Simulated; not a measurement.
One element of this relaxed crystal is hidden as X:

```
cell (Å)
  0.000 3.366 3.366
  3.366 0.000 3.366
  3.366 3.366 0.000
  X 0.7500 0.7500 0.7500
  X 0.5000 0.5000 0.5000
  Cd 0.2500 0.2500 0.2500
  Cd 0.0000 0.0000 0.0000
```

All-electron LAPW under PBE, scalar-relativistic and without spin polarisation, finds it within 0.03 GPa of zero pressure, with a formation energy of -0.26 eV/atom from the elements, no gap. The structure needn't be the ground state.

Problem. Which element is X?

Solution. Li, which makes the crystal LiCd. Neighbours weren't tried against these numbers.

Of two timed runs behind this (inputs of 4 atoms), the shorter took 5.4 s of wall time and the longer 43 s, on one thread of Arm Neoverse V1. The hosts were shared, so the times are rough. The program was a development build.
